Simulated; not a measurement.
The calculation used DFT PBE, scalar-relativistic, plane waves, PAW. All cells share a 420 eV cutoff and Γ-centred k meshes spaced about 0.3 Å⁻¹ or finer (0.25 for metals, 2π included). No spin polarisation.

Temperature and zero-point effects are left out.

Compare these two cells of HPbNO₄, each relaxed at this level.

1.

Space group Fmm2 (No. 42). a = 4.989 Å, b = 9.808 Å, c = 11.007 Å, α = 90.00°, β = 90.00°, γ = 90.00°
| atom | site | symmetry | x | y | z |
| --- | --- | --- | --- | --- | --- |
| H | 4a | mm2 | 0.5000 | 0.0000 | 0.1885 |
| Pb | 4a | mm2 | 0.0000 | 0.0000 | 0.0203 |
| N | 4a | mm2 | 0.0000 | 0.0000 | 0.2992 |
| O | 8d | .m. | 0.7414 | 0.0000 | 0.1758 |
| O | 8c | m.. | 0.5000 | 0.3884 | 0.3461 |

2.

Space group P1 (No. 1). a = 3.857 Å, b = 4.338 Å, c = 5.984 Å, α = 81.87°, β = 83.26°, γ = 87.68°
```csv
atom,site,symmetry,x,y,z
H,1a,1,0.6151,0.8956,0.1984
Pb,1a,1,0.6460,0.4465,0.9168
N,1a,1,0.7147,0.2381,0.5006
O,1a,1,0.1696,0.4701,0.7777
O,1a,1,0.6292,0.9704,0.4985
O,1a,1,0.5642,0.9258,0.0385
O,1a,1,0.7802,0.4225,0.3195
```

Question: Which would you expect to be lower, and how large is the difference?

Answer: Cell 2 is lower, by 150 meV/atom. Cell 1 has space group Fmm2 (No. 42), 19.2 Å³/atom and a gap of 2.05 eV on its mesh; cell 2 has space group P1 (No. 1), 14.1 Å³/atom and a gap of 0.21 eV. Counting O atoms around H, N and Pb (those within 1.25 times the shortest such distance or 1.15 times the sum of covalent radii; a plus sign parts nearer from farther groups), cell 1 has H 2, Pb 2, N 2 and cell 2 has H 1, Pb 2+2+1, N 2. Both come from trial cells of a structure search.

No dispersion correction is applied, so the spacing and binding between layers, chains or molecules are poorly described (Fmm2), and this can change margins and order among such cells. Spin–orbit coupling, which can matter for Pb, is left out. Kohn–Sham gaps at this level usually fall short of measured ones. The missing spin–orbit coupling can work the other way here. With hydrogen, zero-point motion can shift such differences by 10 meV/atom or more. Small gaps are read on the mesh alone, and bands can cross between its points. With atoms moved at random, cell 2 came back, yet its phonons dip to 15i cm⁻¹, so its stability is open. Other cells relaxed within their symmetry can be saddle points.

Wall time of the runs, where recorded: PBE cell relaxation (2 runs, 7 atoms), 39 s to 8.5 min each on one thread; PBE phonon run, 16 min on 3 threads. They ran on Intel Xeon 6975P-C (Granite Rapids). Launch command of the longest: `dft run input.yaml --threads 3 --pin off --max-ram 7680MiB --backend cpu --events-out ev --progress --plain --runs-dir out`. This isn't a like-for-like benchmark. The hosts were shared with other jobs. The program was a development build.
